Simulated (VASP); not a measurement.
# SnTe (Fm-3m) in VASP: further runs, part 3 of 3

VASP 6.6.1.

## Step 4: Single point, PBE

The input, INCAR:

```
PREC     = Accurate       # precision mode
ENCUT    = 500            # plane-wave cutoff, eV
EDIFF    = 1E-6           # SCF threshold, eV
ISMEAR   = -1             # smearing method
SIGMA    = 0.02           # smearing width, eV
LREAL    = F              # projectors in reciprocal space
LASPH    = T              # aspherical terms in the spheres
NELM     = 120            # most SCF steps
ALGO     = Normal         # electronic algorithm
ISIF     = 2              # what is computed and relaxed
LWAVE    = F              # write WAVECAR
LCHARG   = F              # write CHGCAR
GGA      = PE             # functional
NBANDS   = 17             # bands
GGA_COMPAT= F
```

The input, KPOINTS:

```
regular mesh
0
Gamma
  6 6 6
```

The input, POSCAR:

```
SnTe
1.0
    0.0000000000      3.1893545765      3.1893545765
    3.1893545765      0.0000000000      3.1893545765
    3.1893545765      3.1893545765      0.0000000000
Sn Te
1 1
Direct
    0.0000000000      0.0000000000      0.0000000000
    0.5000000000      0.5000000000      0.5000000000
```

Potentials or basis: VASP PAW PBE potentials, release 64 (Sn_d, Te).

Command:

```bash
cat potpaw_PBE.64/Sn_d/POTCAR potpaw_PBE.64/Te/POTCAR > POTCAR
mpirun -np 1 vasp_std > vasp.out
```

OUTCAR:

```text
PREC = Accurate
   ENCUT = 500
   EDIFF = 1E-6
   ISMEAR = -1
   LREAL = F
   LASPH = T
   NELM = 120
   ISIF = 2
   GGA = PE

 ion  position               nearest neighbor table
   1  0.000  0.000  0.000-   2 3.19   2 3.19   2 3.19   2 3.19   2 3.19   2 3.19
   2  0.500  0.500  0.500-   1 3.19   1 3.19   1 3.19   1 3.19   1 3.19   1 3.19

  LATTYP: Found a face centered cubic cell.
 ALAT       =     6.3787091530

  Lattice vectors:

 A1 = (   0.0000000000,   3.1893545765,   3.1893545765)
 A2 = (   3.1893545765,   0.0000000000,   3.1893545765)
 A3 = (   3.1893545765,   3.1893545765,   0.0000000000)

Analysis of symmetry for initial positions (statically):
=====================================================================
 Subroutine PRICEL returns:
 Original cell was already a primitive cell.

 Routine SETGRP: Setting up the symmetry group for a
 face centered cubic supercell.

 Subroutine GETGRP returns: Found 48 space group operations
 (whereof 48 operations were pure point group operations)
 out of a pool of 48 trial point group operations.

The static configuration has the point symmetry O_h .

Analysis of symmetry for dynamics (positions and initial velocities):
=====================================================================
 Subroutine PRICEL returns:
 Original cell was already a primitive cell.

 Routine SETGRP: Setting up the symmetry group for a
 face centered cubic supercell.

 Subroutine GETGRP returns: Found 48 space group operations
 (whereof 48 operations were pure point group operations)
 out of a pool of 48 trial point group operations.

The dynamic configuration has the point symmetry O_h .

 Subroutine INISYM returns: Found 48 space group operations
 (whereof 48 operations are pure point group operations),
 and found     1 'primitive' translations

----------------------------------------------------------------------------------------

                                     Primitive cell
[... 99 lines left out ...]
   IALGO  =     38    algorithm
   IMIX   =      4    mixing-type and parameters
     AMIX     =   0.40;   BMIX     =  1.00
     AMIX_MAG =   1.60;   BMIX_MAG =  1.00
  volume/ion in A,a.u.               =      32.44       218.93
  Fermi-wavevector in a.u.,A,eV,Ry     =   1.105873  2.089797 16.639322  1.222956
  Thomas-Fermi vector in A             =   2.242366
   LORBIT       =      0    0 simple, 1 ext, 2 COOP (PROOUT), +10 PAW based schemes
   GGA     = PE    functional components
   LHFCALC =     F    Hartree Fock is set to
   AEXX    =    0.0000 exact exchange contribution
   IVDW    =     0    specifies the selected vdW correction
   LEPSILON=     F    determine dielectric tensor
   LRPA    =     F    only Hartree local field effects (RPA)
 non-spin polarized calculation
  energy-cutoff  :      500.00
  volume of cell :       64.88
 maximum number of plane-waves:      1676
 NGX is ok and might be reduce to    36

 number of electron      20.0000002 magnetization

 Free energy of the ion-electron system (eV)
  ---------------------------------------------------
  ext. energy  EPLUGINS =         0.00000000
  ---------------------------------------------------
  free energy    TOTEN  =        -7.56276004 eV

  energy without entropy =       -7.56174396  energy(sigma->0) =       -7.56225200

 E-fermi :   6.5356     XC(G=0):  -9.3343

 val. band max:        6.5307340157   @ k =   0.5000   0.0000   0.0000
 cond. band min:       6.5404328743   @ k =   0.5000   0.0000   0.0000
 fundamental gap:      0.0096988586
 Fermi energy:         6.5355834448

 k-point     1 :       0.0000    0.0000    0.0000
  band No.  band energies     occupation
      1     -15.3910      2.00000
      2     -15.3910      2.00000
      3     -15.3870      2.00000
      4     -15.3870      2.00000
      5     -15.3870      2.00000
      6      -6.0322      2.00000
[... 297 lines left out ...]
      4     -15.3810      2.00000
      5     -15.3778      2.00000
      6      -4.5122      2.00000
[... 9 lines left out ...]
     16      16.4306      0.00000
     17      17.6514      0.00000

------------------------ aborting loop because EDIFF is reached ----------------------------------------

  FORCE on cell =-STRESS in cart. coord.  units (eV):
  Direction    XX          YY          ZZ          XY          YZ          ZX
  --------------------------------------------------------------------------------------
  -------------------------------------------------------------------------------------
  Total        0.2255405      0.2255405      0.2255405     -0.0000000     -0.0000000     -0.0000000
  in kB        5.5692502      5.5692502      5.5692502     -0.0000000     -0.0000000     -0.0000000
  external PRESSURE =       5.5692502 kB  Pullay stress =       0.0000000 kB

 VOLUME and BASIS-vectors are now :
 -----------------------------------------------------------------------------
  energy-cutoff  :      500.00
  volume of cell :       64.88
      direct lattice vectors                 reciprocal lattice vectors
     0.000000000  3.189354576  3.189354576    -0.156771531  0.156771531  0.156771531
     3.189354576  0.000000000  3.189354576     0.156771531 -0.156771531  0.156771531
     3.189354576  3.189354576  0.000000000     0.156771531  0.156771531 -0.156771531

 POSITION                                       TOTAL-FORCE (eV/Angst)
 -----------------------------------------------------------------------------------
      0.00000      0.00000      0.00000         0.000000     -0.000000      0.000000
      3.18935      3.18935      3.18935        -0.000000      0.000000      0.000000
 -----------------------------------------------------------------------------------
    total drift:                               -0.000000      0.000000      0.000000

  FREE ENERGIE OF THE ION-ELECTRON SYSTEM (eV)
  ---------------------------------------------------
  free  energy   TOTEN  =        -7.5627600390 eV

  energy  without entropy=       -7.5617439622  energy(sigma->0) =       -7.56225200
```

OSZICAR:

```text
N       E                     dE             d eps       ncg     rms          rms(c)
DAV:   1     0.120274567433E+03    0.12027E+03   -0.92358E+03   546   0.128E+03
DAV:   2     0.324816597239E+01   -0.11703E+03   -0.11379E+03   592   0.313E+02
DAV:   3    -0.729170105755E+01   -0.10540E+02   -0.10484E+02   652   0.858E+01
DAV:   4    -0.761159865558E+01   -0.31990E+00   -0.31950E+00   643   0.157E+01
DAV:   5    -0.762486948579E+01   -0.13271E-01   -0.13270E-01   762   0.310E+00    0.436E+00
DAV:   6    -0.756113790814E+01    0.63732E-01   -0.14855E-01   696   0.248E+00    0.285E+00
DAV:   7    -0.756218795652E+01   -0.10500E-02   -0.56155E-02   670   0.112E+00    0.905E-01
DAV:   8    -0.756263600796E+01   -0.44805E-03   -0.73739E-03   672   0.670E-01    0.180E-01
DAV:   9    -0.756276267192E+01   -0.12666E-03   -0.73973E-04   765   0.240E-01    0.381E-02
DAV:  10    -0.756275342066E+01    0.92513E-05   -0.12676E-04   707   0.917E-02    0.178E-02
DAV:  11    -0.756276036213E+01   -0.69415E-05   -0.44386E-05   669   0.490E-02    0.278E-02
DAV:  12    -0.756276003904E+01    0.32309E-06   -0.24500E-06   660   0.945E-03
   1 F= -.75627600E+01 E0= -.75622520E+01  d E =-.101608E-02
```

stdout:

```text
POSCAR found type information on POSCAR SnTe
 POSCAR found :  2 types and       2 ions
 scaLAPACK will be used
 LDA part: xc-table for (Slater+PW92), standard interpolation
 POSCAR, INCAR and KPOINTS ok, starting setup
 FFT: planning ... GRIDC
 FFT: planning ... GRID_SOFT
 FFT: planning ... GRID
 WAVECAR not read
 entering main loop
```

Wall time 14 s (1 thread of Intel Xeon 8481C, shared host); peak memory 0.2 GiB.

Results:

| Property | Result |
| --- | --- |
| Free energy | -7.5628 eV |
| Pressure | 0.6 GPa |
| Band gap on the k mesh | 0.01 eV |

Levels at points of the mesh, in eV from the valence-band top:
```tsv
k point	band 7	band 8	band 9	band 10	band 11	band 12	band 13	band 14
(0.00, 0.00, 0.00)	-4.84	-2.07	-2.07	-2.07	3.25	3.25	3.25	4.79
(0.50, 0.00, 0.00)	-8.17	-1.74	-1.74	0.00	0.01	0.40	0.40	7.67
(0.50, 0.50, 0.00)	-6.47	-5.35	-3.59	-3.59	2.29	4.72	4.72	6.09
```

Caveat: semilocal functionals underestimate gaps, and a narrow one can read as zero; spin-orbit coupling is left out, which moves the levels of the heavy elements.

## Step 5: Summary

| level | k mesh | cutoff (eV) | grid for exact exchange (PRECFOCK) | share of exact exchange | screening parameter | gap on the mesh (eV) | pressure (GPa) |
| --- | --- | --- | --- | --- | --- | --- | --- |
| r2SCAN | 6 × 6 × 6 | 550 | - | - | - | 0.14 | 0.0 |
| HSE06 | 4 × 4 × 4 | 400 | Normal | 0.25 | 0.2079 1/Å | 0.21 | -0.5 |
| PBE | 6 × 6 × 6 | 500 | - | - | - | 0.01 | 0.6 |

Alike in all rows: task single point; potentials or basis VASP PAW PBE potentials, release 64 (Sn_d, Te); no spin polarisation; cell as given; smearing fermi-dirac 0.02 eV.

Caveats: some runs use coarse meshes; spin-orbit coupling is left out, which moves the levels of the heavy elements; semilocal functionals underestimate gaps, and a narrow one can read as zero (at least some runs); the PAW data sets were made with another functional, which shifts forces and pressure a little (at least some runs).

Total energies depend on the potentials used, so only differences within one code and one set of settings carry meaning.

## Step 6: How close it comes

Step 2. Against the measured gap of SnTe, 0.18 eV (direct; 300 K; a printed reference work, textbook), the calculated 0.14 eV is off by -0.04 eV. Spin-orbit coupling on Sn, Te is left out. The value is that of r2SCAN on a finite k mesh, which can miss the band edges, without temperature or zero-point motion.

Step 4. Against the measured gap of SnTe, 0.18 eV (direct; 300 K; a printed reference work, textbook), the calculated 0.01 eV is off by -0.17 eV. Spin-orbit coupling on Sn, Te is left out. The value is that of PBE on a finite k mesh, which can miss the band edges, without temperature or zero-point motion. Semilocal functionals fall short of measured gaps as a rule.
